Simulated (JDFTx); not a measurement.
MoP:

```
CELL_PARAMETERS angstrom
0.00000 2.47573 2.47573
2.47573 0.00000 2.47573
2.47573 2.47573 0.00000
ATOMIC_POSITIONS crystal
Mo 0.50000 0.50000 0.50000
P 0.00000 0.00000 0.00000
```

The cell was built by a generator and needn't be a form met in nature.

Base run:

| Quantity | Value |
| --- | --- |
| Program | JDFTx 1.7.0 (patched build) |
| Functional | PBE |
| Potentials or basis | PseudoDojo-SR-PBE-0.5-standard with smoothed tails |
| Cutoff | 1088 eV |
| Density cutoff | 8708 eV |
| k mesh | 9 × 9 × 9 |
| Occupations | fermi-dirac, width 0.05 eV |
| Spin | no spin polarisation |

Its results: band gap on the k mesh none (metal or under the smearing width); pressure 0.3 GPa.

Task: The run is repeated on the same cell with these changes: hubbard terms from none to Mo d U = 2 eV; hubbard projectors from none to atomic pseudo-orbitals, not orthogonalised. What comes out?

Result: Band gap on the k mesh none (metal or under the smearing width); pressure -4.2 GPa.

Caveats: the empty levels aren't tightly converged; U without spin polarisation on a metal has little footing (some runs); the U is typed as a test and isn't derived for this compound (some runs).

Timing: of two timed runs behind this (inputs of 2 atoms), the shorter needed 59 s of wall time and the longer 63 s, on one thread of Arm Neoverse V2. Launch command: `jdftx -c 1 -i MoP.in -o MoP.out`. The hosts were shared, so the times are rough.
